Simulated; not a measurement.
# BaAg2Te2, relaxation

Run with:

```bash
dft run input.yaml --threads 2 --pin off --max-ram 3584MiB --backend cpu --events-out ev --progress --plain --runs-dir out
```

Input:

```yaml
crystal:
  lattice:
    - [0.0, 4.382899, 0.0]
    - [4.382899, 0.0, 0.0]
    - [2.19145, 2.19145, -7.152317]
  atoms:
    - { symbol: Ba, position: [0.0, 0.0, 0.0] }
    - { symbol: Te, position: [0.3614, 0.3614, 0.2772] }
    - { symbol: Te, position: [0.6386, 0.6386, 0.7228] }
    - { symbol: Ag, position: [0.75, 0.25, 0.5] }
    - { symbol: Ag, position: [0.25, 0.75, 0.5] }
  symmetry: { tolerance: 0.0003 }
kpoints:
  mp_grid: { grid: [6, 6, 6], shift: [0, 0, 0] }
magnetization:
  spin_polarized: false
scf:
  occupations: { method: gaussian, width: 0.0647 }
  lower_state_search: "off"
hamiltonian:
  pseudopotentials: { kind: paw }
  xc: pbe
basis:
  ecutwfc: 420
  fft_grid_basis: typed
relax:
  max_steps: 60
  f_tol: 0.03
output:
  forces: true
  stress: true
  eigenvalues: true
  bader: true
  populations: true
  elf: true
  write_potential: true
  volumetric_format: npy
  dos:
    e_range: [-12, 8]
    de: 0.05
    projected: { site_lists: { Ag: [Ag], Ba: [Ba], Te: [Te] } }
  write_density: true
checkpoint:
  read: saved_state
```

Origin of the cell: a known structure type with other elements, at an estimated volume, so it need not be a known compound.

The saved state is a converged single point of the same cell.

Steps:

```csv
step,ΔF (meV/atom),max force component (eV/Å),SCF iterations,step was
1,0.0,2.358,6,accepted
2,-106.0,0.405,5,accepted
3,-109.5,0.023,4,accepted
4,-109.5,0.024,4,accepted
```

Before:

Space group I4/mmm (No. 139); the run's cell has a = 4.383 Å, b = 4.383 Å, c = 7.795 Å, α = 73.67°, β = 73.67°, γ = 90.00°. Shortest distances: Ag–Te 2.71 Å, Ag–Ag 3.10 Å.

After:

Space group I4/mmm (No. 139); the run's cell has a = 4.383 Å, b = 4.383 Å, c = 7.795 Å, α = 73.67°, β = 73.67°, γ = 90.00°. Shortest distances: Ag–Te 2.85 Å, Ag–Ag 3.10 Å, Te–Te 3.49 Å, Ba–Te 3.56 Å.

```
CELL_PARAMETERS angstrom
0.00000 4.38290 0.00000
4.38290 0.00000 0.00000
2.19145 2.19145 -7.15232
ATOMIC_POSITIONS crystal
Ba 0.00000 0.00000 0.00000
Te 0.37790 0.37790 0.24420
Te 0.62210 0.62210 0.75580
Ag 0.75000 0.25000 0.50000
Ag 0.25000 0.75000 0.50000
```

```yaml
Free_energy_lowered_by: 109.5 meV/atom
Final_pressure: 3.91 GPa
Relaxation_steps_listed: 4
```

Caveats: no spin-orbit coupling, though heavy elements are present; the SCF threshold is looser than advised for a stress; the relaxation held the start's symmetry, so the end may be a saddle point.

It ran for 42 s on 2 threads of Arm Neoverse V1, on a shared host, peak memory 0.54 GiB, from a saved density.
